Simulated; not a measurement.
Level of theory: DFT PBE, scalar-relativistic, plane waves, PAW. Settings: cutoff 420 eV, Γ-centred meshes spaced at most about 0.3 Å⁻¹, and about 0.25 Å⁻¹ or finer for metals (2π included), Gaussian smearing. No spin polarisation.

Temperature and zero-point effects are left out.

Two forms of In3PS3 were relaxed alike.

A. Space group P6mm (No. 183), hexagonal, a = 5.799 Å, c = 5.468 Å. Around In lie 2 S at 2.70–2.77 Å, 4 In at 2.90 Å and 2 P at 2.96 Å; around P lie 6 In at 2.96 Å; S is surrounded by 2 In at 2.70–2.77 Å and 4 S at 2.90 Å.

B. Space group Cm (No. 8), monoclinic, a = 8.199 Å, b = 9.247 Å, c = 6.006 Å, β = 105.5°. In on a site of symmetry m has 1 P at 2.56 Å, 1 S at 2.84 Å and 2 In at 2.84 Å; In on a site of symmetry 1 has 1 P at 2.52 Å, 2 S at 2.71–2.79 Å and 1 In at 2.84 Å; around P lie 3 In at 2.52–2.56 Å; S on a site of symmetry m is surrounded by 2 S at 2.11 Å and 1 In at 2.84 Å; S on a site of symmetry 1 has 1 S at 2.11 Å and 2 In at 2.71–2.79 Å.

Question: Which form is favoured at zero pressure, and by what margin per atom?

Answer: B is lower, by 0.40 eV/atom. A has space group P6mm (No. 183), 22.7 Å³/atom and no gap on its mesh; B has space group Cm (No. 8), 31.3 Å³/atom and a gap of 0.91 eV. Counting P or S atoms around In (for each partner element, those within 1.25 times its shortest distance or 1.15 times the sum of covalent radii, where it is the nearest in units of that sum or under 1.3; a slash parts the counts of unlike sites), A has In 4 and B has In 2/3. B holds S–S units of three or more atoms (shortest 2.11 Å); in A the shortest S–S distance is 2.90 Å. The lower one is the more open, so pressure narrows the difference. Origin: A, invented; B, invented, then shaken at random and relaxed again. Shaken at random and relaxed again, A falls into B, 0.40 eV/atom lower, so it is a saddle point or a shallow minimum.

Kohn–Sham gaps at this level usually fall short of measured ones. Cells without such a test can be saddle points.
